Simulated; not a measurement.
## Ga₂AsN (ordering on wurtzite) by several functionals

All numbers come from a plane-wave code. Simulation only: non-magnetic, and no claim that this is the phase found in nature.

Structure: an ordered 4-atom cell of Ga₂AsN on the wurtzite lattice (P3m1), at its r2SCAN minimum. Space group P3m1 (No. 156), trigonal; a = 3.583 Å, c = 6.005 Å in the conventional setting, 16.69 Å³ an atom. N has 4 Ga at 1.95–2.13 Å; As has 4 Ga at 2.33–2.45 Å; Ga has 1 N at 1.95 Å and 3 As at 2.33 Å; Ga has 3 N at 2.13 Å and 1 As at 2.45 Å.

```
CELL_PARAMETERS angstrom
3.58303 0.00000 0.00000
-1.79151 3.10299 0.00000
0.00000 0.00000 6.00454
ATOMIC_POSITIONS crystal
N 0.66667 0.33333 0.99843
As 0.33333 0.66667 0.49332
Ga 0.66667 0.33333 0.67361
Ga 0.33333 0.66667 0.08464
```

Relaxed lattice by functional, symmetry kept:

| functional | k mesh | a (Å) | c (Å) | volume (Å³/atom) |
| --- | --- | --- | --- | --- |
| PBE | 12×12×4 | 3.625 | 6.095 | 17.34 |
| r2SCAN | 12×12×4 | 3.583 | 6.005 | 16.69 |

Band edges at fixed r2SCAN geometry:
```
  level   k mesh             gap (eV)  kind  edges  least direct gap (eV)        rough cost
    PBE  12×12×4  none (overlap 0.53)     –      –                      –   23 core-seconds
PBE+SOC  12×12×4  none (overlap 0.41)     –      –                      –  2.1 core-minutes
 r2SCAN  12×12×4  none (overlap 0.49)     –      –                      –   40 core-seconds
```
All runs use a smearing of 0.02 eV.
Wave cutoffs: 420 eV, 500 eV (r2SCAN).
Points off the special ones are mesh points or PBE's searched band edges, reused at the other levels.
Costs come from shared machines and give only the order; PBE's includes the band path. The runs had 2 threads of Arm Neoverse V1 (shared host).

r2SCAN gives no gap: the lowest nominally empty band dips 0.49 eV below the top of the last filled one (its bottom at K–Γ (0.75 of the way from K), the top at Γ), so the cell is a metal or semimetal at this level. With PBE+SOC the bands overlap by 0.41 eV (counted from 1, band 46 peaks at Γ and band 47 bottoms out at Γ–M (0.33 of the way from Γ)): no gap.

No level opens a gap, but no hybrid is among them, and semilocal functionals can close a real gap.

Only the levels marked +SOC include spin-orbit coupling.
